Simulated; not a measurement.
The calculation used DFT PBE, scalar-relativistic, plane waves, PAW. Cutoff 420 eV, Γ-centred meshes of about 0.25 Å⁻¹ or finer for metals and 0.3 Å⁻¹ for insulators (2π included), Gaussian smearing. No spin polarisation.

A search over trial structures of Sc3PIr4 gave this relaxed cell.

```xyz
8
Lattice="3.2217 0.0000 0.0000 0.0000 3.2217 0.0000 0.0000 0.0000 12.3935" Properties=species:S:1:pos:R:3 pbc="T T T"
Sc    0.0000    0.0000    2.9753
Sc    0.0000    0.0000    6.1968
Sc    0.0000    0.0000    9.4182
P     0.0000    0.0000    0.0000
Ir    1.6108    1.6108    1.3861
Ir    1.6108    1.6108    4.5840
Ir    1.6108    1.6108    7.8095
Ir    1.6108    1.6108   11.0074
```

Wave vectors count in units of this cell's reciprocal vectors.

**Question.** Does it survive phonon and random-displacement tests?

**Answer.** No. The phonons on a 2×2×1 q mesh of the computed 8-atom cell go imaginary, to 128i cm⁻¹ at q = (0.00, -0.50, 0.00). (Phonon run: 10×10×4 k mesh, Gaussian smearing of 0.10 eV.) With atoms moved at random and symmetry off, it falls by 42 meV/atom into Pmmm (No. 47). Conventional cell: a = 3.141 Å, b = 3.606 Å, c = 11.845 Å. Sc on a site of symmetry mm2 is surrounded by 8 Ir at 2.79–2.84 Å, 3 Sc at 3.07–3.14 Å, 2 P at 3.26 Å and 2 Sc at 3.61 Å; Sc on a site of symmetry mmm has 8 Ir at 2.84 Å, 4 Sc at 3.07–3.14 Å and 2 Sc at 3.61 Å; around P lie 4 Ir at 2.29 Å, 2 P at 3.14 Å and 4 Sc at 3.26 Å; Ir on its first site has 2 P at 2.29 Å, 4 Sc at 2.79 Å and 4 Ir at 2.83–3.14 Å; 1 more site not described.

```
Sc P Ir
1.0
     3.14070    0.00000    0.00000
     0.00000    3.60568    0.00000
     0.00000    0.00000   11.84506
Sc P Ir
3 1 4
Direct
  0.50000 0.00000 0.74074
  0.50000 0.00000 0.00000
  0.50000 0.00000 0.25926
  0.00000 0.00000 0.50000
  0.00000 0.50000 0.61957
  0.00000 0.50000 0.87077
  0.00000 0.50000 0.12923
  0.00000 0.50000 0.38043
```

These runs have no spin–orbit coupling, which can matter for Ir. Phonons of metals hang on the k mesh and the smearing.

Wall time of the runs, where recorded: PBE cell relaxation (2 runs, 8 atoms), 5.9 to 8.5 min each on one thread; PBE phonon run, 35 min on 3 threads. They ran on Intel Xeon at 2.5 GHz (Skylake/Cascade Lake). Launch command of the longest: `dft run input.yaml --threads 3 --pin off --max-ram 7680MiB --backend cpu --events-out ev --progress --plain --runs-dir out`. This isn't a like-for-like benchmark. The hosts were shared, so the times are rough. The program was a development build.
